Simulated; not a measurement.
The calculation used DFT PBE, scalar-relativistic, plane waves, PAW. Settings: cutoff 420 eV, Γ-centred meshes spaced at most about 0.3 Å⁻¹, and about 0.25 Å⁻¹ or finer for metals (2π included), Gaussian smearing. No spin polarisation.

Temperature and zero-point effects are left out.

Two forms of ZnGa₂O₂ were relaxed alike.

A.

```cif
data_structure
_symmetry_space_group_name_H-M 'P6/mmm'
_symmetry_Int_Tables_number 191
_cell_length_a 4.2830
_cell_length_b 4.2830
_cell_length_c 6.2349
_cell_angle_alpha 90.000
_cell_angle_beta 90.000
_cell_angle_gamma 120.000
_cell_volume 99.05
loop_
_atom_site_label
_atom_site_type_symbol
_atom_site_symmetry_multiplicity
_atom_site_Wyckoff_symbol
_atom_site_fract_x
_atom_site_fract_y
_atom_site_fract_z
_atom_site_occupancy
Zn1 Zn 1 a 0.00000 0.00000 0.00000 1
Ga1 Ga 2 d 0.33333 0.66667 0.50000 1
O1 O 2 e 0.00000 0.00000 0.71616 1
```

B.

```cif
data_structure
_symmetry_space_group_name_H-M 'I4_1/amd:1'
_symmetry_Int_Tables_number 141
_cell_length_a 5.4104
_cell_length_b 5.4104
_cell_length_c 18.3643
_cell_angle_alpha 90.000
_cell_angle_beta 90.000
_cell_angle_gamma 90.000
_cell_volume 537.57
loop_
_atom_site_label
_atom_site_type_symbol
_atom_site_symmetry_multiplicity
_atom_site_Wyckoff_symbol
_atom_site_fract_x
_atom_site_fract_y
_atom_site_fract_z
_atom_site_occupancy
Zn1 Zn 4 a 0.00000 0.00000 0.00000 1
Ga1 Ga 8 c 0.00000 0.25000 0.12500 1
O1 O 8 e 0.50000 0.50000 0.30424 1
```

Problem. Which is lower in energy, and by how much?

Solution. B is lower, by 56 meV/atom. A has space group P6/mmm (No. 191), 19.8 Å³/atom and no gap on its mesh; B has space group I4_1/amd (No. 141), 26.9 Å³/atom and a gap of 0.62 eV. Counting O atoms around Ga and Zn (those within 1.25 times the shortest such distance or 1.15 times the sum of covalent radii; a plus sign parts nearer from farther groups; the shortest distance is added where it is long for a bond), A has Zn 2, Ga 6 from 2.8 Å and B has Zn 4+2 from 2.9 Å, Ga 2. The lower one is the more open, so pressure narrows the difference. In A, Zn is surrounded by 2 O at 1.77 Å; around Ga lie 3 Ga at 2.47 Å and 6 O at 2.82 Å; O has 1 Zn at 1.77 Å, 1 O at 2.70 Å and 6 Ga at 2.82 Å. In B, Zn has 4 Ga at 2.66 Å and 4 O at 2.88 Å; Ga has 2 O at 1.88 Å and 2 Zn at 2.66 Å; O is surrounded by 2 Ga at 1.88 Å and 2 Zn at 2.88 Å. Both come from invented guesses. The lowest form computed isn't among them: it has space group I4/mcm (No. 140), 17.1 Å³/atom and lies 160 meV/atom below the best shown.

No dispersion correction is applied, so the spacing and binding between layers, chains or molecules are poorly described (P6/mmm), and this can change margins and order among such cells. Kohn–Sham gaps at this level usually fall short of measured ones. Cells relaxed within their symmetry can be saddle points. Some structure types and database cells were kept out of the candidates from the start, so a known form may be missing.
